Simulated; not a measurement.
**The perfect armchair BAs nanoribbon (N = 10, H edges)**

What gap, if any, does the armchair BAs nanoribbon (N = 10, H edges) have, and how does it change under strain?

Main program and level: unnamed code; DFT PBE, plane waves, PAW; relaxation of a wire's period, in the first sound run; inputs show where later runs differ.

### 1. Set-up

The cell holds 24 atoms: 10 B, 10 As and 4 H. Cell: a = 24.875 Å, b = 7.000 Å, c = 5.880 Å, α = 90.0°, β = 90.0°, γ = 90.0°. Vacuum lies along a and b. The structure's axis is c.

### 2. Relaxing the period

Band widths follow the bond lengths, so the wire is relaxed first. The atoms and the third cell vector are free; the box across stays fixed as vacuum. A Fermi-Dirac smearing is set since the result may be a metal. The pressure printed is a third of the stress's trace over the whole box, vacuum included; only the stress along the axis is relaxed.

Input file input.yaml:

```yaml
crystal:
  lattice:
    - [24.875, 0.0, 0.0]
    - [0.0, 7.0, 0.0]
    - [0.0, 0.0, 5.88]
  atoms:
    - { symbol: B, position: [0.192926155, 0.5, 0.0] }
    - { symbol: B, position: [0.329401314, 0.5, 0.0] }
    - { symbol: B, position: [0.465876473, 0.5, 0.0] }
    - { symbol: B, position: [0.602351632, 0.5, 0.0] }
    - { symbol: B, position: [0.738826791, 0.5, 0.0] }
    - { symbol: As, position: [0.192926155, 0.5, 0.333333333] }
    - { symbol: As, position: [0.329401314, 0.5, 0.333333333] }
    - { symbol: As, position: [0.465876473, 0.5, 0.333333333] }
    - { symbol: As, position: [0.602351632, 0.5, 0.333333333] }
    - { symbol: As, position: [0.738826791, 0.5, 0.333333333] }
    - { symbol: H, position: [0.847101726, 0.5, 0.402210884] }
    - { symbol: H, position: [0.140703518, 0.5, 0.460884354] }
    - { symbol: B, position: [0.261163735, 0.5, 0.5] }
    - { symbol: B, position: [0.397638894, 0.5, 0.5] }
    - { symbol: B, position: [0.534114053, 0.5, 0.5] }
    - { symbol: B, position: [0.670589212, 0.5, 0.5] }
    - { symbol: B, position: [0.807064371, 0.5, 0.5] }
    - { symbol: As, position: [0.261163735, 0.5, 0.833333333] }
    - { symbol: As, position: [0.397638894, 0.5, 0.833333333] }
    - { symbol: As, position: [0.534114053, 0.5, 0.833333333] }
    - { symbol: As, position: [0.670589212, 0.5, 0.833333333] }
    - { symbol: As, position: [0.807064371, 0.5, 0.833333333] }
    - { symbol: H, position: [0.1528888, 0.5, 0.902210884] }
    - { symbol: H, position: [0.859287008, 0.5, 0.960884354] }
kpoints:
  mp_grid: { grid: [1, 1, 14] }
scf:
  occupations: { method: fermi_dirac, width: 0.05 }
hamiltonian:
  xc: pbe
relax:
  cell: { fix: [a, b, alpha, beta, gamma] }
  max_steps: 45
  f_tol: 0.03
```

The run is started by

```bash
$ dft run input.yaml --threads 4 --pin off --max-ram 16384MiB --backend cpu --events-out ev --progress --plain --runs-dir out
```

Numbers of over 12 decimals in the logs are rounded to 6 here.

The program printed:

```text
Engine: dft, aarch64-unknown-linux-gnu
Pseudopotentials: kind: paw
Pseudopotential: B, paw, valence charge 3, recommended cutoff 420 eV (normal), B.paw
Pseudopotential: As, paw, valence charge 15, recommended cutoff 420 eV (normal), As.paw
Pseudopotential: H, paw, valence charge 1, recommended cutoff 420 eV (normal), H.paw
Functional definition: PBE
  parameter kappa = 0.804
  parameter beta = 0.066725
  exchange = pbe_x(kappa = kappa, mu = beta*pi^2/3)
  correlation = pbe_c(beta = beta)
Crystal: 24 atoms, lattice volume = 1023.855 Å³
Basis set: ecut = 420 eV, 20071 PW (Γ), exchange–correlation on 360×96×80 points (8 copies of the dense FFT grid, shifted against one another)
Bands: 116, of which v1, the nominal top of the filled ones, is band 92 counted from 1 (91 counted from 0)
Symmetry: 4 space group operations
Space group: Pmc21 (ITA 26), of the structure as read, at distance tolerance 1.0e-4 Å
k-points: 8 of 14 (time reversal used)
Non-local potential: B, projectors of the file, l = 0: 2, l = 1: 2, l = 2: 1
Non-local potential: As, projectors of the file, l = 0: 2, l = 1: 2, l = 2: 3, l = 3: 1
Non-local potential: H, projectors of the file, l = 0: 2, l = 1: 1
PAW form: soft (Blöchl's): semilocal exchange-correlation on the pseudo side does not see the compensation charge
PAW one-centre angular grid: B, 110 points (default); XC on 64 Gauss nodes
PAW one-centre angular grid: As, 590 points (default); XC on 64 Gauss nodes
PAW one-centre angular grid: H, 110 points (default); XC on 64 Gauss nodes
Initial density: superposition of atomic densities (neutral atoms: chi_scale 0, normalization atom), corrected by the library's trained network
Initial wavefunctions: pseudopotential atomic-orbital guess
Functional: x = pbe(κ = 0.804, μ = 0.219515), c = pbe(β = 0.066725)
SCF iter   1: F=—  HF=-50175.687116 eV  |F-HF|=—  |Δ(HF+E_count)|=         —  Δρ=1.78e-3  dr2=7.20e-2  ethr=1.77e-3  ⟨swp⟩=6.0  Hψ=3589  notcnv=0  defer=33
preconditioner: auto → Resta (q_TF=auto, 2.050 Å⁻¹)  ε∞=2.3  [insulator: Δε(μ)=1.051 eV  Ē_g=9.451 eV  σ=0.050 eV  W_gap=1.00  n_scr=130 (ndim 8)  ℏωp=10.6 eV  f_vac=0.578  D(μ)=0.00/eV (n_scr^D=0)  ε∞_Penn≈2.3  vacuum switching on, ρ_ref=6.5e-3 e/Å³]
SCF iter   2: F=—  HF=-50175.715037 eV  |F-HF|=—  |Δ(HF+E_count)|=   2.79e-2  Δρ=8.86e-4  dr2=3.08e-2  ethr=3.92e-5  ⟨swp⟩=2.9  Hψ=1380  notcnv=0  defer=112
SCF iter   3: F=—  HF=-50175.720345 eV  |F-HF|=—  |Δ(HF+E_count)|=   5.31e-3  Δρ=5.57e-4  dr2=1.88e-2  ethr=1.68e-5  ⟨swp⟩=2.4  Hψ=1084  notcnv=0  defer=112
SCF iter   4: F=—  HF=-50175.720225 eV  |F-HF|=—  |Δ(HF+E_count)|=   1.20e-4  Δρ=2.12e-4  dr2=1.07e-3  ethr=1.02e-5  ⟨swp⟩=2.1  Hψ=1035  notcnv=0  defer=112
SCF iter   5: F=—  HF=-50175.721148 eV  |F-HF|=—  |Δ(HF+E_count)|=   9.23e-4  Δρ=7.17e-5  dr2=1.08e-4  ethr=5.80e-7  ⟨swp⟩=2.1  Hψ=1114  notcnv=0  defer=112
SCF iter   6: F=—  HF=-50175.721074 eV  |F-HF|=—  |Δ(HF+E_count)|=   7.38e-5  Δρ=3.39e-5  dr2=1.50e-5  ethr=5.85e-8  ⟨swp⟩=2.0  Hψ=1082  notcnv=0  defer=112
SCF iter   7: F=—  HF=-50175.721148 eV  |F-HF|=—  |Δ(HF+E_count)|=   7.38e-5  Δρ=1.08e-5  dr2=1.55e-6  ethr=8.17e-9  ⟨swp⟩=2.0  Hψ=1270  notcnv=0  defer=112
SCF iter   8: F=—  HF=-50175.721154 eV  |F-HF|=—  |Δ(HF+E_count)|=   6.77e-6  Δρ=3.52e-6  dr2=1.48e-7  ethr=8.45e-10  ⟨swp⟩=2.0  Hψ=1547  notcnv=0  defer=112
SCF iter   9: F=-50175.721155 eV  HF=-50175.721155 eV  |F-HF|=4.79e-9  |Δ(HF+E_count)|=   1.68e-7  Δρ=1.09e-6  dr2=1.43e-8  ethr=5.43e-11  ⟨swp⟩=4.5  Hψ=2765  notcnv=0
SCF 1 converged in 9 iterations: F = -50175.721155 eV  dr2 = 1.43e-8
  greatest PAW one-centre occupation: 0.999 electrons in one spin orbital (limit 2), on the As atom at site 19 (counted from 0), in its partial waves of l = 2
relax step   1: F+E_penalty+E_count = -50175.72115461 eV  Δ(F+E_penalty+E_count) = +0.000e0 eV  max|allowed force component| = 1.091e0 eV/Å  Δτ_max = 0.0000 Å  P = -0.230 GPa  Ω = 1023.855 Å³  fix = [a, b, alpha, beta, gamma]  reactions: a -0.474, b +0.427 GPa  (9 SCF iters, dr2 threshold 1.00e-7 eV, accepted)
Crystal: 24 atoms, lattice volume = 1024.627 Å³
Initial density: handed on by an earlier stage of this run
Initial wavefunctions: those handed on with the density
iter 1 solved again at ethr=6.52e-5 eV; its pass at ethr=3.10e-3 eV (dr2=1.20e-1 eV) is discarded
SCF iter   1: F=—  HF=-50175.899246 eV  |F-HF|=—  |Δ(HF+E_count)|=         —  Δρ=4.62e-3  dr2=1.23e-1  ethr=6.52e-5  ⟨swp⟩=5.2  Hψ=4036  notcnv=0  defer=1
preconditioner: auto → Resta (q_TF=auto, 2.049 Å⁻¹)  ε∞=2.2  [insulator: Δε(μ)=1.023 eV  Ē_g=9.520 eV  σ=0.050 eV  W_gap=1.00  n_scr=130 (ndim 8)  ℏωp=10.6 eV  f_vac=0.576  D(μ)=0.00/eV (n_scr^D=0)  ε∞_Penn≈2.2  vacuum switching on, ρ_ref=6.6e-3 e/Å³]
SCF iter   2: F=—  HF=-50175.881593 eV  |F-HF|=—  |Δ(HF+E_count)|=   1.77e-2  Δρ=2.32e-3  dr2=2.95e-2  ethr=6.52e-5  ⟨swp⟩=2.0  Hψ=1084  notcnv=0  defer=6
SCF iter   3: F=—  HF=-50175.879864 eV  |F-HF|=—  |Δ(HF+E_count)|=   1.73e-3  Δρ=4.89e-4  dr2=6.48e-3  ethr=1.60e-5  ⟨swp⟩=2.1  Hψ=1490  notcnv=0  defer=6
SCF iter   4: F=—  HF=-50175.878579 eV  |F-HF|=—  |Δ(HF+E_count)|=   1.29e-3  Δρ=1.18e-4  dr2=2.96e-4  ethr=3.52e-6  ⟨swp⟩=2.0  Hψ=1149  notcnv=0  defer=6
SCF iter   5: F=—  HF=-50175.878557 eV  |F-HF|=—  |Δ(HF+E_count)|=   2.11e-5  Δρ=7.40e-5  dr2=4.63e-4  ethr=1.61e-7  ⟨swp⟩=2.5  Hψ=1156  notcnv=0  defer=16
SCF iter   6: F=—  HF=-50175.878506 eV  |F-HF|=—  |Δ(HF+E_count)|=   5.15e-5  Δρ=2.03e-5  dr2=1.22e-5  ethr=1.61e-7  ⟨swp⟩=2.0  Hψ=1018  notcnv=0  defer=16
SCF iter   7: F=-50175.878504 eV  HF=-50175.878505 eV  |F-HF|=1.47e-7  |Δ(HF+E_count)|=   1.27e-6  Δρ=8.18e-6  dr2=9.34e-7  ethr=1.30e-9  ⟨swp⟩=5.0  Hψ=2886  notcnv=0
SCF 2 converged in 7 iterations: F = -50175.878504 eV  dr2 = 9.34e-7
  greatest PAW one-centre occupation: 0.999 electrons in one spin orbital (limit 2), on the As atom at site 21 (counted from 0), in its partial waves of l = 2
relax step   2: F+E_penalty+E_count = -50175.87850444 eV  Δ(F+E_penalty+E_count) = -1.573e-1 eV  max|allowed force component| = 4.951e-1 eV/Å  Δτ_max = 0.1243 Å  P = +0.010 GPa  Ω = 1024.627 Å³  energy of the carried Pulay correction = -1.679e-4 eV  fix = [a, b, alpha, beta, gamma]  reactions: a -0.019, b +0.420 GPa  (7 SCF iters, dr2 threshold 2.40e-6 eV, accepted)
Crystal: 24 atoms, lattice volume = 1022.128 Å³
Basis set: ecut = 420 eV, 20055 PW (Γ), exchange–correlation on 360×96×80 points (8 copies of the dense FFT grid, shifted against one another)
iter 1 solved again at ethr=7.42e-6 eV; its pass at ethr=3.10e-3 eV (dr2=1.36e-2 eV) is discarded
[...]
SCF iter   5: F=—  HF=-50175.900956 eV  |F-HF|=—  |Δ(HF+E_count)|=   5.86e-5  Δρ=2.79e-5  dr2=1.08e-5  ethr=2.48e-7  ⟨swp⟩=2.0  Hψ=936  notcnv=0  defer=1
SCF iter   6: F=-50175.900956 eV  HF=-50175.900956 eV  |F-HF|=7.44e-8  |Δ(HF+E_count)|=   2.73e-7  Δρ=8.51e-6  dr2=7.69e-7  ethr=1.30e-9  ⟨swp⟩=5.0  Hψ=2815  notcnv=0
SCF 3 converged in 6 iterations: F = -50175.900956 eV  dr2 = 7.69e-7
  greatest PAW one-centre occupation: 0.999 electrons in one spin orbital (limit 2), on the As atom at site 5 (counted from 0), in its partial waves of l = 2
relax step   3: F+E_penalty+E_count = -50175.90095611 eV  Δ(F+E_penalty+E_count) = -2.245e-2 eV  max|allowed force component| = 1.051e-1 eV/Å  Δτ_max = 0.0257 Å  P = +0.120 GPa  Ω = 1022.128 Å³  energy of the carried Pulay correction = +3.763e-4 eV  fix = [a, b, alpha, beta, gamma]  reactions: a -0.026, b +0.420 GPa  (6 SCF iters, dr2 threshold 2.40e-6 eV, accepted)
[...]
relax step   4: F+E_penalty+E_count = -50175.90181714 eV  Δ(F+E_penalty+E_count) = -8.610e-4 eV  max|allowed force component| = 3.444e-3 eV/Å  Δτ_max = 0.0066 Å  P = +0.142 GPa  Ω = 1022.180 Å³  energy of the carried Pulay correction = +3.651e-4 eV  fix = [a, b, alpha, beta, gamma]  reactions: a +0.009, b +0.420 GPa  (5 SCF iters, dr2 threshold 6.91e-7 eV, accepted)
Initial wavefunctions: pseudopotential atomic-orbital guess (no wavefunctions were taken with the density)
iter 1 solved again at ethr=6.31e-8 eV; its pass at ethr=3.10e-3 eV (dr2=1.16e-4 eV) is discarded
SCF iter   1: F=—  HF=-50175.901579 eV  |F-HF|=—  |Δ(HF+E_count)|=         —  Δρ=6.34e-6  dr2=3.15e-7  ethr=6.31e-8  ⟨swp⟩=4.2  Hψ=6328  notcnv=0
preconditioner: auto → Resta (q_TF=auto, 2.050 Å⁻¹)  ε∞=2.2  [insulator: Δε(μ)=1.045 eV  Ē_g=9.532 eV  σ=0.050 eV  W_gap=1.00  n_scr=130 (ndim 8)  ℏωp=10.6 eV  f_vac=0.575  D(μ)=0.00/eV (n_scr^D=0)  ε∞_Penn≈2.2  vacuum switching on, ρ_ref=6.6e-3 e/Å³]
SCF iter   2: F=—  HF=-50175.901510 eV  |F-HF|=—  |Δ(HF+E_count)|=   6.89e-5  Δρ=3.48e-6  dr2=9.31e-8  ethr=1.71e-10  ⟨swp⟩=2.5  Hψ=1731  notcnv=0
SCF iter   3: F=—  HF=-50175.901510 eV  |F-HF|=—  |Δ(HF+E_count)|=   5.71e-8  Δρ=1.14e-6  dr2=9.41e-8  ethr=5.06e-11  ⟨swp⟩=2.0  Hψ=1182  notcnv=0
SCF iter   4: F=—  HF=-50175.901510 eV  |F-HF|=—  |Δ(HF+E_count)|=   9.15e-9  Δρ=5.31e-7  dr2=1.78e-8  ethr=5.06e-11  ⟨swp⟩=2.0  Hψ=1026  notcnv=0
SCF iter   5: F=—  HF=-50175.901510 eV  |F-HF|=—  |Δ(HF+E_count)|=   1.53e-9  Δρ=1.78e-7  dr2=4.59e-10  ethr=9.68e-12  ⟨swp⟩=2.0  Hψ=947  notcnv=0
SCF iter   6: F=-50175.901510 eV  HF=-50175.901510 eV  |F-HF|=3.64e-11  |Δ(HF+E_count)|=  2.11e-10  Δρ=6.24e-8  dr2=6.28e-11  ethr=1.00e-12  ⟨swp⟩=4.5  Hψ=2777  notcnv=0
SCF 5 converged in 6 iterations: F = -50175.901510 eV  dr2 = 6.28e-11
relax step   5: F+E_penalty+E_count = -50175.90151007 eV  Δ(F+E_penalty+E_count) = +3.071e-4 eV  max|allowed force component| = 3.466e-3 eV/Å  Δτ_max = 0.0000 Å  P = +0.142 GPa  Ω = 1022.180 Å³  fix = [a, b, alpha, beta, gamma]  reactions: a +0.008, b +0.419 GPa  stress off target by 1.86e-3 GPa on what of the cell is left free  SCF on the basis re-selected at this cell (its energy is not comparable with the rows above)  (6 SCF iters)
basis re-selected at this cell: Δ(F+E_penalty+E_count) = +3.071e-4 eV, ΔP = -0.001 GPa vs the last step (what re-selecting the basis moved, of the pressure what is left beyond the Pulay correction that the steps carried, after the strain that the cell walked since its last selection, with what the two solves' SCF thresholds leave and, on support functions, any second-order correction that the steps lacked; it is no m [...]
SCF converged after 6 iterations
Free energy (F): -50175.901510 eV
Harris-Foulkes:  -50175.901510 eV  (|F-HF|=3.64e-11)
Internal energy: -50175.901500 eV  (E = F + TS)
E sigma→0 (E₀):  -50175.901505 eV
Entropy (-TS):   -0.000010 eV (-0.000 meV/atom)
Fermi energy:    -0.050771 eV
--- Per-component energies (eV) ---
  E_band       = -4136.440894
  E_kinetic    = 1546.771685
  E_local      = -65283.265732  (includes V_loc(G=0)·N_el)
  E_nonlocal   = -6568.937804
  E_hartree    = 32548.536523
  E_xc         = -1131.808200
  E_vxc        = -1196.952483  (∫ρ·V_xc dr)
  E_paw        = -19153.954406  (= ΣΔE_a)
  E_vpaw       = 2268.876174  (= ΣTr[D̂ρ^β])
  E_aug_tail   = -0.004911  (compensation charges beyond the density's cutoff)
  E_ewald      = 7866.761344
  E_smearing   = -0.000010  (= −TS)
  E_closure    = 0.000000  (closes the sum)
  Σ components = -50175.901510   (vs F -50175.901510, Δ=0.00e0)
--- Forces (eV/Å), atoms counted from 1 ---
  atom   1  B     -0.00142406     0.00000000    -0.00162866
  atom   2  B     -0.00346641    -0.00000000    -0.00194074
  atom   3  B     -0.00228001    -0.00000000    -0.00176613
  atom   4  B     -0.00284059    -0.00000000    -0.00016345
  atom   5  B     -0.00214272     0.00000000     0.00129359
  atom   6  As    -0.00331763     0.00000000     0.00313906
  atom   7  As     0.00011562    -0.00000000     0.00133324
  atom   8  As     0.00062169    -0.00000000    -0.00019004
  atom   9  As     0.00014044     0.00000000     0.00182553
  atom  10  As     0.00060864     0.00000000     0.00111113
  atom  11  H      0.00178726    -0.00000000    -0.00119005
  atom  12  H      0.00280202    -0.00000000    -0.00182521
  atom  13  B      0.00214272    -0.00000000     0.00129359
  atom  14  B      0.00284059    -0.00000000    -0.00016345
  atom  15  B      0.00228001    -0.00000000    -0.00176613
  atom  16  B      0.00346641    -0.00000000    -0.00194074
  atom  17  B      0.00142406     0.00000000    -0.00162866
  atom  18  As    -0.00060864    -0.00000000     0.00111113
  atom  19  As    -0.00014044    -0.00000000     0.00182553
  atom  20  As    -0.00062169    -0.00000000    -0.00019004
  atom  21  As    -0.00011562     0.00000000     0.00133324
  atom  22  As     0.00331763    -0.00000000     0.00313906
  atom  23  H     -0.00178726     0.00000000    -0.00119005
  atom  24  H     -0.00280202    -0.00000000    -0.00182521
  max |Σ_I F_I| component: 3.44e-6 eV/Å
--- Stress (GPa, compression-positive) ---
        0.008195       0.000000       0.000000
        0.000000       0.418719      -0.000000
        0.000000      -0.000000      -0.001862
  P = ⅓ Tr σ = 0.1417 GPa (1.417 kbar)
--- Relaxed structure (4 steps of the walk, 4 accepted, 1 SCFs on fresh bases) ---
  F+E_penalty+E_count = -50175.90151007 eV   max|allowed force component| = 3.466e-3 eV/Å   (the final SCF, on the basis selected at the relaxed cell)
  cell:  # Å, volume = 1022.1796 Å³
    - [24.875, 0, 0]
    - [0, 7.0, 0]
    - [0, 0, 5.870378]
  atoms:
    - { symbol: B, position: [0.193595, 0.5, -0.000976089] }
    - { symbol: B, position: [0.329864, 0.5, 0.00150278] }
    - { symbol: B, position: [0.465979, 0.5, 0.00212963] }
    - { symbol: B, position: [0.601834, 0.5, 0.00260768] }
    - { symbol: B, position: [0.737565, 0.5, 0.00284496] }
    - { symbol: As, position: [0.197004, 0.5, 0.323797] }
    - { symbol: As, position: [0.330160, 0.5, 0.334862] }
    - { symbol: As, position: [0.466086, 0.5, 0.335455] }
    - { symbol: As, position: [0.601953, 0.5, 0.335178] }
    - { symbol: As, position: [0.738171, 0.5, 0.336687] }
    - { symbol: H, position: [0.848478, 0.5, 0.401491] }
    - { symbol: H, position: [0.145033, 0.5, 0.454183] }
    - { symbol: B, position: [0.262425, 0.5, 0.502845] }
    - { symbol: B, position: [0.398157, 0.5, 0.502608] }
    - { symbol: B, position: [0.534011, 0.5, 0.502130] }
    - { symbol: B, position: [0.670126, 0.5, 0.501503] }
    - { symbol: B, position: [0.806396, 0.5, 0.499024] }
    - { symbol: As, position: [0.261820, 0.5, 0.836687] }
    - { symbol: As, position: [0.398038, 0.5, 0.835178] }
    - { symbol: As, position: [0.533905, 0.5, 0.835455] }
    - { symbol: As, position: [0.669831, 0.5, 0.834862] }
    - { symbol: As, position: [0.802986, 0.5, 0.823797] }
    - { symbol: H, position: [0.151513, 0.5, 0.901491] }
    - { symbol: H, position: [0.854958, 0.5, 0.954183] }
```

Elapsed: 2 min, on 4 threads of Arm Neoverse V1, shared host; peak memory 2.5 GiB; 7.3 min of CPU time.

Relaxation path:

| step | energy less that of the first step (eV) | largest force component (eV/Å) | pressure (GPa) | volume (Å³) |
| --- | --- | --- | --- | --- |
| 1 | 0.0000 | 1.0911 | -0.23 | 1023.85 |
| 2 | -0.1573 | 0.4951 | 0.01 | 1024.63 |
| 3 | -0.1798 | 0.1051 | 0.12 | 1022.13 |
| 4 | -0.1807 | 0.0034 | 0.14 | 1022.18 |
| 5* | -0.1804 | 0.0035 | 0.14 | 1022.18 |

Relaxation steps marked * repeat the geometry before them on a plane-wave basis chosen anew for their cell, so energy and pressure can jump there.

The run keeps the 4 symmetry operations that it works with, so distortions that break them were not tested.

| cell as run | before | after | change |
| --- | --- | --- | --- |
| c (Å) | 5.880 | 5.870 | -0.2 % |

The atoms that moved most (Å, along periodic axes as changes of fractional coordinates times the final cell, across vacuum about the mean position):

| atom | dx | dy | dz | length |
| --- | --- | --- | --- | --- |
| As22 | -0.101 | 0.000 | -0.056 | 0.116 |
| As6 | 0.101 | 0.000 | -0.056 | 0.116 |
| H12 | 0.108 | 0.000 | -0.039 | 0.115 |
| H24 | -0.108 | 0.000 | -0.039 | 0.115 |
| B5 | -0.031 | 0.000 | 0.017 | 0.036 |
| B13 | 0.031 | 0.000 | 0.017 | 0.036 |
| H23 | -0.034 | 0.000 | -0.004 | 0.034 |
| H11 | 0.034 | 0.000 | -0.004 | 0.034 |

This step gave:

```
cell length along the wire : 5.870 Å
```

The cell's length comes to 5.870 Å with spin left out.

(Part 1 of 3 ends here.)

[Logs are printed without paths, hosts, clocks, repeated set-up lines and the standing remarks that a program may print on its own settings, such as how far it seeks lower states.]

[Hosts, paths, dates, database ids (printed as entryN), source tags and the programs' standing remarks are cut or masked in the printed files.]
